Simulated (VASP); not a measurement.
# VASP 6.6.1 run: Li$_{2}$S

INCAR

```
IBRION = -1
LASPH = .TRUE.
ISMEAR = 0
NELM = 120
PREC = Accurate
ENCUT = 520
GGA = PE
LCHARG = .FALSE.
LREAL = .FALSE.
ISIF = 2
LWAVE = .FALSE.
SIGMA = 0.3
EDIFF = 1E-7
NSW = 0
NBANDS = 13
```

KPOINTS

```
KPOINTS created by Atomic Simulation Environment
0
Gamma
8 8 8
0 0 0
```

POSCAR

```
S  Li
 1.0000000000000000
     0.0000000000000000    2.8452942164924329    2.8452942164924329
     2.8452942164924329    0.0000000000000000    2.8452942164924329
     2.8452942164924329    2.8452942164924329    0.0000000000000000
 S   Li
   1   2
Cartesian
 -0.0000000000000000 -0.0000000000000000  0.0000000000000000
  1.4226471082462164  1.4226471082462164  1.4226471082462164
  4.2679413247386497  4.2679413247386497  4.2679413247386497
```

The recommended PBE PAW datasets give the neutral cell 12 valence electrons.

Command

```
mpirun -np 1 vasp_std
```

OSZICAR

```
N       E                     dE             d eps       ncg     rms          rms(c)
DAV:   1     0.485134614757E+02    0.48513E+02   -0.53040E+03   754   0.892E+02
DAV:   2    -0.464209604764E+01   -0.53156E+02   -0.50524E+02   945   0.196E+02
DAV:   3    -0.121340201057E+02   -0.74919E+01   -0.74392E+01  1434   0.482E+01
DAV:   4    -0.122946138521E+02   -0.16059E+00   -0.16048E+00   975   0.101E+01
DAV:   5    -0.122987988735E+02   -0.41850E-02   -0.41850E-02  1201   0.124E+00    0.388E+00
DAV:   6    -0.120005209530E+02    0.29828E+00   -0.50424E-01   903   0.283E+00    0.291E+00
DAV:   7    -0.119848676038E+02    0.15653E-01   -0.13666E-01  1062   0.165E+00    0.181E+00
DAV:   8    -0.119960242515E+02   -0.11157E-01   -0.29374E-02   957   0.930E-01    0.788E-01
DAV:   9    -0.119954630971E+02    0.56115E-03   -0.98638E-04  1029   0.187E-01    0.489E-01
DAV:  10    -0.119956270347E+02   -0.16394E-03   -0.15242E-03   834   0.194E-01    0.288E-01
DAV:  11    -0.119956126475E+02    0.14387E-04   -0.96333E-05  1109   0.661E-02    0.103E-01
DAV:  12    -0.119956152216E+02   -0.25741E-05   -0.25952E-06   954   0.126E-02    0.775E-02
DAV:  13    -0.119956179140E+02   -0.26924E-05   -0.11362E-05   937   0.173E-02    0.319E-03
DAV:  14    -0.119956179169E+02   -0.29271E-08   -0.70067E-07   998   0.665E-03
   1 F= -.11995618E+02 E0= -.11995618E+02  d E =-.363359E-10
```

From OUTCAR

```
k-points           NKPTS =     29   k-points in BZ     NKDIM =     29   number of bands    NBANDS=     13

   NELECT =      12.0000    total number of electrons

   dimension x,y,z NGX =    30 NGY =   30 NGZ =   30
   dimension x,y,z NGXF=    60 NGYF=   60 NGZF=   60

  energy-cutoff  :      520.00
  volume of cell :       46.07
      direct lattice vectors                 reciprocal lattice vectors
     0.000000000  2.845294216  2.845294216    -0.175728751  0.175728751  0.175728751
     2.845294216  0.000000000  2.845294216     0.175728751 -0.175728751  0.175728751
     2.845294216  2.845294216  0.000000000     0.175728751  0.175728751 -0.175728751

 k-points in reciprocal lattice and weights: KPOINTS created by Atomic Simulation Env
   0.00000000  0.00000000  0.00000000       0.002
   0.12500000  0.00000000  0.00000000       0.016
   0.25000000  0.00000000  0.00000000       0.016
   0.37500000  0.00000000  0.00000000       0.016
   0.50000000  0.00000000  0.00000000       0.008
   0.12500000  0.12500000  0.00000000       0.012
   0.25000000  0.12500000  0.00000000       0.047
   0.37500000  0.12500000  0.00000000       0.047
   ...

 E-fermi :   2.7471

 k-point     1 :       0.0000    0.0000    0.0000
  band No.  band energies     occupation
      1     -42.6847      2.00000
      2     -42.6414      2.00000
      3      -9.5445      2.00000
      4       1.4886      2.00000
      5       1.4886      2.00000
      6       1.4886      2.00000
      7       5.7844      0.00000
      8       7.7199      0.00000
      9       7.7199      0.00000
     10       7.7199      0.00000
     11      12.6781      0.00000
     12      12.6781      0.00000
     13      13.9349      0.00000

 k-point     2 :       0.1250    0.0000    0.0000
  band No.  band energies     occupation
      1     -42.6830      2.00000
      2     -42.6429      2.00000
      3      -9.4876      2.00000
      4       0.8912      2.00000
      5       1.4003      2.00000
      6       1.4003      2.00000
      7       6.2150      0.00000
      8       7.9562      0.00000
      9       7.9563      0.00000
     10       8.0739      0.00000
     11      11.7154      0.00000
     12      11.7154      0.00000
     13      14.0828      0.00000

 k-point     3 :       0.2500    0.0000    0.0000
  band No.  band energies     occupation
      1     -42.6779      2.00000
      2     -42.6473      2.00000
      3      -9.3416      2.00000
      4      -0.2023      2.00000
      5       1.2091      2.00000
      6       1.2091      2.00000
      7       6.8833      0.00000
      8       8.2823      0.00000
      9       8.2823      0.00000
     10       8.9232      0.00000
     11      11.3474      0.00000
     12      11.3474      0.00000
     13      14.5258      0.00000

 k-point     4 :       0.3750    0.0000    0.0000
  band No.  band energies     occupation
      1     -42.6706      2.00000
      2     -42.6540      2.00000
      3      -9.1810      2.00000
      4      -1.0711      2.00000
      5       1.0422      2.00000
      6       1.0422      2.00000
      7       7.4050      0.00000
      8       8.1821      0.00000
      9       8.1821      0.00000
     10       9.6560      0.00000
     11      12.4236      0.00000
     12      12.4236      0.00000
     13      15.0823      0.00000

 ...

  Total        0.0680146      0.0680146      0.0680146      0.0000000      0.0000000      0.0000000
  in kB        2.3653827      2.3653827      2.3653827      0.0000000      0.0000000      0.0000000
  external PRESSURE =       2.3653827 kB  Pullay stress =       0.0000000 kB

 POSITION                                       TOTAL-FORCE (eV/Angst)
 -----------------------------------------------------------------------------------
      0.00000      0.00000      0.00000         0.000000      0.000000      0.000000
      1.42265      1.42265      1.42265        -0.000000     -0.000000      0.000000
      4.26794      4.26794      4.26794        -0.000000     -0.000000     -0.000000
 -----------------------------------------------------------------------------------
    total drift:                                0.000000     -0.000000      0.000000

  FREE ENERGIE OF THE ION-ELECTRON SYSTEM (eV)
  ---------------------------------------------------
  free  energy   TOTEN  =       -11.9956179169 eV

  energy  without entropy=      -11.9956179169  energy(sigma->0) =      -11.99561792
```

It converged. Results: gap between bands v and c on the k mesh 3.39 eV; least direct gap on the k mesh 4.30 eV; pressure 0.2 GPa. Band v is the last that the valence electrons fill when counted band by band, and c is the next.

On sound settings PBE gives a gap of 3.39 eV on its mesh and a pressure of 0.2 GPa for the intended cell.

The run took about 19 s on one core of a shared host (Intel Xeon Platinum 8488C) and held 0.16 GiB at most.
